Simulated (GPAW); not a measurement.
Wanted: an ASE script for a GPAW 26.7.0 run.

- Task: single point
- Functional: PBE
- Potentials or basis: GPAW PAW data sets (gpaw-data 1.2.1)
- Cutoff: 800 eV
- Basis: pw
- k mesh: 9 × 9 × 5
- Occupations: fermi-dirac, width 0.05 eV
- Spin: no spin polarisation
- Hubbard terms: Cu d U = 3 eV
- Maxiter: 150

Crystal: CuO.

```
Cu O
1.0
     3.28802    0.00000    0.00000
    -1.64401    2.84751    0.00000
     0.00000    0.00000    5.38502
Cu O
2 2
Direct
  0.66667 0.33333 0.00000
  0.33333 0.66667 0.50000
  0.66667 0.33333 0.62520
  0.33333 0.66667 0.12520
```

Measurements of this composition are mostly on another form, of space group No. 15.

These files were run (other wordings do the same):

run.py

```python
from ase import Atoms
from ase.dft.bandgap import bandgap
from ase.io import write
from ase.units import GPa
from gpaw import GPAW, PW

atoms = Atoms(['Cu', 'Cu', 'O', 'O'],
              cell=[[3.2880244267, 0.0, 0.0],
                    [-1.6440122134, 2.8475126818, 0.0],
                    [0.0, 0.0, 5.38502486]],
              scaled_positions=[[0.6666666667, 0.3333333333, 0.0],
                                [0.3333333333, 0.6666666667, 0.5],
                                [0.6666666667, 0.3333333333, 0.6252],
                                [0.3333333333, 0.6666666667, 0.1252]],
              pbc=True)

calc = GPAW(mode=PW(800),
            xc='PBE',
            kpts={'size': (9, 9, 5), 'gamma': True},
            occupations={'name': 'fermi-dirac', 'width': 0.05},
            setups={'Cu': ':d,3.0'},
            nbands=33,
            convergence={'density': 1e-05, 'energy': 1e-05},
            maxiter=150,
            txt='gpaw.txt')
atoms.calc = calc
energy = atoms.get_potential_energy()
forces = atoms.get_forces()
stress = atoms.get_stress()
calc.write('gs.gpw')
write('result.traj', atoms)
print(f'Energy: {energy:.6f} eV')
print('Forces (eV/A):')
print(forces.round(4))
print('Stress (GPa):', (stress / GPa).round(3))
print('Fermi level:', round(calc.get_fermi_level(), 4), 'eV')
print(f'Gap: {bandgap(calc)[0]:.4f} eV, direct: {bandgap(calc, direct=True)[0]:.4f} eV')
```

Potentials or basis: GPAW PAW data sets (gpaw-data 1.2.1), pw.

Command:

```console
$ OMP_NUM_THREADS=1 python run.py
```

It gave:

```json
{
 "Pressure": "-7.8 GPa",
 "Largest force": "0.049 eV/Å",
 "Band gap on the k mesh": "none (metal or under the smearing width)"
}
```

Caveat: with this Cu data set, volumes or pressures lay over 1.5 % or 2 GPa off other programs in two to four cells of ten; the run has no spin polarisation; U without spin polarisation on a metal has little footing.

Wall time 2.1 min on 1 thread of Intel(R) Xeon(R) Platinum 8259CL CPU @ 2.50GHz (Skylake/Cascade Lake) (shared host), peak memory 0.26 GiB.
